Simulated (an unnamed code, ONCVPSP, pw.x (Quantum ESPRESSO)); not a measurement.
Equation-of-state test of one ONCV potential (lithium)

ONCVPSP 4.0.1.1 (patched build) input, shortened (lines: element, Z, core and valence counts, functional; n l f; lmax; l rc ep ncon nbas qcut; lloc lpopt rc5 dvloc0; l nproj debl; icmod fcfact rcfact), LDA (Perdew-Wang 92), scalar-relativistic:

```
  Li 3.00    1    2  -001012      upf
    1    0    2.00
    2    0    0.75
    2    1    0.25
    2
    0    2.70    0.00    4    7    2.30
    1    4.00    0.00    4    7    2.40
    2    3.25    0.27    4    8    3.30
    4    5    2.45    3.00
    0    2    3.90
    1    1    2.40
    2    3    2.70
    3    3.25    1.60
```

Crystal test: fcc Li in pw.x 7.5, no spin, 13³ k-points, Fermi–Dirac smearing 0.01 Ry, cutoffs 50/200 Ry. The reference is all-electron LAPW (unnamed code) with the same functional, mesh and smearing; V0 and B0 come from Birch–Murnaghan fits to the pressures at five volumes. Errors are pseudo minus all-electron; Δ is the rms difference of the E(V) curves that follow from these fits, minima aligned, over ±6 % about the mean V0. Mesh and smearing are coarse, so the numbers serve the comparison and aren't converged zero-temperature values; the lattice is a test structure that the element need not adopt.

| V (Å³/atom) | P all-electron (GPa) | P pseudo (GPa) |
| --- | --- | --- |
| 18.111 | 0.78 | -528.46 |
| 18.587 | 0.35 | -514.38 |
| 19.064 | -0.04 | -500.57 |
| 19.541 | -0.39 | -487.10 |
| 20.017 | -0.70 | -469.88 |

All-electron: a0 = 4.237 Å (V0 = 19.01 Å³/atom), B0 = 14.9 GPa.

Pseudopotential: converged, but broken (pressure over 100 GPa off). The pressure does not cross zero within the volumes sampled, so no fit is given. The largest radius (4.00 bohr) exceeds half the bond length (2.83 bohr), so the spheres overlap, which is one possible source of error among others. The pseudo pressure rises with volume over the whole range, a mechanical instability. Note: ghosts flagged at negative energy: s at -135.7 eV; GHOST(+) flagged for s at 429.8 eV. A true bound ghost makes a file unfit for plane-wave use. A pressure error of this size marks a broken potential; the numbers have no physical meaning.

At the middle volume, how do free energy and pressure move when the wave cutoff is lowered (ecutrho kept at four times it)?

```csv
cutoff (Ry),shift of F (meV/atom),shift of P (GPa)
22,+134678.8,+499.09
30,+134654.8,+499.10
40,+69082.9,-2330.25
```

Input at the middle volume:

```
&control
  calculation='scf', prefix='x', pseudo_dir='./', outdir='./tmp', tstress=.true., disk_io='low'
/
&system
  ibrav=0, nat=1, ntyp=1, ecutwfc=50, ecutrho=200, nbnd=7,
  occupations='smearing', smearing='fd', degauss=0.01
/
&electrons
  conv_thr=1e-09, mixing_beta=0.4, electron_maxstep=70
/
ATOMIC_SPECIES
Li 1.0 Li.UPF
CELL_PARAMETERS angstrom
  0.00000000 2.12028713 2.12028713
  2.12028713 0.00000000 2.12028713
  2.12028713 2.12028713 0.00000000
ATOMIC_POSITIONS crystal
Li 0.0000 0.0000 0.0000
K_POINTS automatic
13 13 13 0 0 0
```

```bash
pw.x < Li.scf.in > Li.scf.out
```

Lines of the output:

```
Message from routine setup:
     using ibrav=0 with symmetry is DISCOURAGED, use correct ibrav instead
     lattice parameter (alat)  =       5.6664  a.u.
     unit-cell volume          =     128.6502 (a.u.)^3
     number of electrons       =         1.00
     number of Kohn-Sham states=            7
     kinetic-energy cutoff     =      50.0000  Ry
     charge density cutoff     =     200.0000  Ry
     scf convergence threshold =      1.0E-09
     Exchange-correlation= SLA  PW   NOGX NOGC
     number of k points=    84  Fermi-Dirac smearing, width (Ry)=  0.0100
     iteration #  1     ecut=    50.00 Ry     beta= 0.40
     total energy              =     -10.48043175 Ry
     estimated scf accuracy    <       0.19254620 Ry
     iteration #  2     ecut=    50.00 Ry     beta= 0.40
     total energy              =     -10.47866326 Ry
     estimated scf accuracy    <       0.06952054 Ry
     iteration #  3     ecut=    50.00 Ry     beta= 0.40
     total energy              =     -10.47897995 Ry
     estimated scf accuracy    <       0.00000995 Ry
     iteration #  4     ecut=    50.00 Ry     beta= 0.40
     total energy              =     -10.47898130 Ry
     estimated scf accuracy    <       0.00000544 Ry
     iteration #  5     ecut=    50.00 Ry     beta= 0.40
     total energy              =     -10.47898092 Ry
     estimated scf accuracy    <       0.00000271 Ry
     iteration #  6     ecut=    50.00 Ry     beta= 0.40
     total energy              =     -10.47898094 Ry
     estimated scf accuracy    <          7.1E-09 Ry
     iteration #  7     ecut=    50.00 Ry     beta= 0.40
     the Fermi energy is  -133.6607 ev
!    total energy              =     -10.47898094 Ry
     estimated scf accuracy    <          2.0E-10 Ry
     smearing contrib. (-TS)   =      -0.00811522 Ry
     The total energy is F=E-TS. E is the sum of the following terms:
     one-electron contribution =      -9.37943854 Ry
     hartree contribution      =       0.17861082 Ry
     xc contribution           =      -0.69789744 Ry
     ewald contribution        =      -0.57214056 Ry
     convergence has been achieved in   7 iterations
          total   stress  (Ry/bohr**3)                   (kbar)     P=    -5005.67
```

The run at the middle volume (84 k-points, 7 iterations) took about 8.3 s on one core of a shared host (Neoverse-N1, 64 threads, 124 GiB, load 57).
